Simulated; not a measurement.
Relaxed sheet of SnSe (a trial structure of the puckered type):

```
Sn Se
1.0
     4.50664    0.00000    0.00000
     0.00000    4.26451    0.00000
     0.00000    0.00000   30.00000
Sn Se
2 2
Direct
  0.06796 0.25000 0.54768
  0.56796 0.75000 0.45232
  0.49204 0.75000 0.54248
  0.99204 0.25000 0.45752
```

Method: DFT PBE+D3(BJ), scalar-relativistic, plane waves, PAW. Settings: cutoff 420 eV, Γ-centred mesh 6×8×1 on the computed 4-atom cell, Gaussian smearing of 0.02 eV; no spin polarisation. No periodic images along c.

Atoms relax at each strain; stress is positive in compression. Unstrained: gap 1.38 eV, thickness 2.861 Å.

Task: How does it respond to strain along x (y held) of -2, +2, +5 %?

Result:
```
strain (%)  ΔE (meV/cell)  σxx (N/m)  σyy (N/m) gap thickness (Å)
        -2            6.9       0.49       0.39  1.16 eV          2.873
        +2            9.2      -0.74      -0.63  1.20 eV          2.825
        +5           49.6      -1.41      -1.30  1.30 eV          2.801
```

Wall time of the runs with 4 atoms in the input, where recorded: PBE+D3(BJ) cell relaxation, 75 s on 2 threads of AMD EPYC 9R45 (Zen 5); PBE+D3(BJ) relaxation (3 runs), 1.8 to 2.7 min each on 2 threads of Arm Neoverse V1. This isn't a like-for-like benchmark. The hosts were shared, and the program was a development build.
